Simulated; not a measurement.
input.yaml

```yaml
crystal:
  lattice:
    - [0.0, 2.9768944074, 2.9768944074]
    - [2.9768944074, 0.0, 2.9768944074]
    - [2.9768944074, 2.9768944074, 0.0]
  atoms:
    - { symbol: Nb, position: [0.125, 0.125, 0.125] }
    - { symbol: Nb, position: [0.875, 0.875, 0.875] }
hamiltonian:
  xc: revpbe
  pseudopotentials:
    kind: paw
    paw:
      Nb: "pseudopotentials/Nb.paw"
basis:
  ecutwfc: 420
  fft_grid_basis: typed
kpoints:
  mp_grid: { grid: [10, 10, 10], shift: [0, 0, 0] }
magnetization:
  spin_polarized: false
scf:
  occupations: { method: fermi_dirac, width: 0.1 }
  lower_state_search: "off"
output:
  stress: true
```

Output

```
Engine: dft, aarch64-unknown-linux-gnu
Pseudopotentials: kind: paw
Pseudopotential: Nb, paw, valence charge 13, recommended cutoff 420 eV (normal) 
Functional definition: revPBE
  parameter kappa = 1.245
  parameter beta = 0.06672455060314922
  exchange = pbe_x(kappa = kappa, mu = beta*pi^2/3)
  correlation = pbe_c(beta = beta)
Crystal: 2 atoms, lattice volume = 52.762 Å³
Basis set: ecut = 420 eV, 965 PW (Γ)
Bands: 17, of which v1, the nominal top of the filled ones, is band 13 counted from 1 (12 counted from 0)
Symmetry: 48 space group operations
Space group: Fd-3m (ITA 227), of the structure as read, at distance tolerance 3.8e-5 Å
k-points: 47 of 1000
Non-local potential: Nb, projectors of the file, l = 0: 3, l = 1: 2, l = 2: 2, l = 3: 1
PAW form: soft (Blöchl's): semilocal exchange-correlation on the pseudo side does not see the compensation charge
PAW frozen core: Nb, regenerated for the run's functional, and the local potential with it (the file was generated under x = pbe(κ = 0.804, μ = 0.2195149727645171), c = pbe(β = 0.06672455060314922))
PAW one-centre angular grid: Nb, 590 points (default); XC on 64 Gauss nodes
Initial density: superposition of atomic densities (neutral atoms: chi_scale 0, normalization atom), corrected by the library's trained network
Initial wavefunctions: pseudopotential atomic-orbital guess
Functional: x = revpbe(κ = 1.245, μ = 0.2195149727645171), c = pbe(β = 0.06672455060314922)
SCF iter   1: F=—  HF=-9109.432894 eV  |F-HF|=—  |Δ(HF+E_count)|=         —  Δρ=4.73e-3  dr2=4.05e-3  ethr=1.77e-3  ⟨swp⟩=5.2  Hψ=3977  notcnv=0
SCF iter   2: F=—  HF=-9109.434153 eV  |F-HF|=—  |Δ(HF+E_count)|=   1.26e-3  Δρ=2.73e-3  dr2=1.64e-3  ethr=1.56e-5  ⟨swp⟩=1.0  Hψ=1187  notcnv=0
SCF iter   3: F=—  HF=-9109.435160 eV  |F-HF|=—  |Δ(HF+E_count)|=   1.01e-3  Δρ=3.28e-4  dr2=7.04e-5  ethr=6.31e-6  ⟨swp⟩=2.0  Hψ=1042  notcnv=0
SCF iter   4: F=—  HF=-9109.435191 eV  |F-HF|=—  |Δ(HF+E_count)|=   3.08e-5  Δρ=6.52e-5  dr2=2.76e-6  ethr=2.71e-7  ⟨swp⟩=2.0  Hψ=1042  notcnv=0
SCF iter   5: F=—  HF=-9109.435192 eV  |F-HF|=—  |Δ(HF+E_count)|=   1.67e-6  Δρ=2.21e-5  dr2=2.57e-7  ethr=1.06e-8  ⟨swp⟩=2.0  Hψ=1012  notcnv=0
SCF iter   6: F=-9109.435193 eV  HF=-9109.435193 eV  |F-HF|=6.17e-9  |Δ(HF+E_count)|=   2.10e-7  Δρ=3.36e-6  dr2=3.87e-9  ethr=3.85e-10  ⟨swp⟩=4.0  Hψ=2531  notcnv=0
SCF 1 converged in 6 iterations: F = -9109.435193 eV  dr2 = 3.87e-9
SCF converged after 6 iterations
Free energy (F): -9109.435193 eV
Harris-Foulkes:  -9109.435193 eV  (|F-HF|=6.17e-9)
Internal energy: -9109.313425 eV  (E = F + TS)
E sigma→0 (E₀):  -9109.374309 eV
Entropy (-TS):   -0.121767 eV (-60.884 meV/atom)
Fermi energy:    11.049717 eV
--- Per-component energies (eV) ---
  E_band       = -306.454482
  E_kinetic    = 789.873669
  E_local      = -2170.794123  (includes V_loc(G=0)·N_el)
  E_nonlocal   = 247.041895
  E_hartree    = 732.971327
  E_xc         = -347.871676
  E_vxc        = -421.132051  (∫ρ·V_xc dr)
  E_paw        = -6158.621367  (= ΣΔE_a)
  E_vpaw       = -217.385536  (= ΣTr[D̂ρ^β])
  E_aug_tail   = 0.000012  (compensation charges beyond the density's cutoff)
  E_ewald      = -2201.789379
  E_core_change = -0.123784  (= ΣΔE_core)
  E_smearing   = -0.121767  (= −TS)
  E_closure    = 0.000000  (closes the sum)
  Σ components = -9109.435193   (vs F -9109.435193, Δ=0.00e0)
--- Stress (GPa, compression-positive) ---
       -0.015441      -0.000000       0.000000
        0.000000      -0.015441      -0.000000
        0.000000      -0.000000      -0.015441
  P = ⅓ Tr σ = -0.0154 GPa (-0.154 kbar)
```

The revPBE equation of state behind this (2 atoms in its input) needed 1 s of wall time on 2 threads (processor not recorded). The program was a development build.
